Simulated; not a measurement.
The calculation used an electronic-structure code, DFT PBE, scalar-relativistic, plane waves, PAW. Cutoff 420 eV, Γ-centred meshes of about 0.25 Å⁻¹ or finer for metals and 0.3 Å⁻¹ for insulators (2π included), Gaussian smearing. No spin polarisation.

Temperature and zero-point effects are left out.

Two relaxed structures of Li₄Si:

A. Space group P4/mnc (No. 128), tetragonal, a = 5.776 Å, c = 4.492 Å. Around Li lie 4 Li at 2.39–2.49 Å, 3 Si at 2.70–2.81 Å and 1 Li at 2.76 Å; Si has 12 Li at 2.70–2.81 Å.

B. Space group R3m (No. 160), trigonal, a = 5.171 Å, c = 10.425 Å. Li on a site of symmetry 3m is surrounded by 1 Si at 2.51 Å, 3 Li at 2.71 Å, 6 Li at 2.88 Å and 3 Si at 3.14 Å; Li on a site of symmetry m is surrounded by 2 Li at 2.48 Å, 1 Si at 2.64 Å, 3 Li at 2.69–2.71 Å, 2 Li at 2.88 Å and 2 Si at 2.88 Å; Si has 4 Li at 2.51–2.64 Å, 6 Li at 2.88 Å and 3 Li at 3.14 Å.

Task: Which form is favoured at zero pressure, and by what margin per atom?

Result: A is lower, by 12 meV/atom. A has space group P4/mnc (No. 128), 15.0 Å³/atom and no gap on its mesh; B has space group R3m (No. 160), 16.1 Å³/atom and no gap. Counting Li atoms around Si (those within 1.25 times the shortest such distance or 1.15 times the sum of covalent radii; a plus sign parts nearer from farther groups), A has Si 12 and B has Si 10+3. The denser one is the lower, and pressure would at first widen the difference. Both come from trial cells of a structure search, whose lowest cell (I4/m, 15.3 Å³/atom) lies 88 meV/atom below the lower of the two.

For metals, differences of a few meV/atom aren't resolved. The zero gap of R3m may come from the functional, which often closes small gaps, or the cell may be a true semimetal. With atoms moved at random, A (by 88 meV/atom) fell into a lower structure. B had no clear such test and can be a saddle point. Some candidate types were left out of the draw beforehand, so a known form may be missing.

Timing: 3 of the runs behind this (PBE cell relaxation; inputs of 5 to 10 atoms) took 18 to 55 s of wall time each, on one thread of Intel Xeon Platinum 8259CL (Skylake/Cascade Lake). Launch command: `dft run input.yaml --threads 1 --pin off --max-ram 2560MiB --backend cpu --events-out ev --progress --plain --runs-dir out`. The hosts were shared, so the times are rough. The program was a development build.
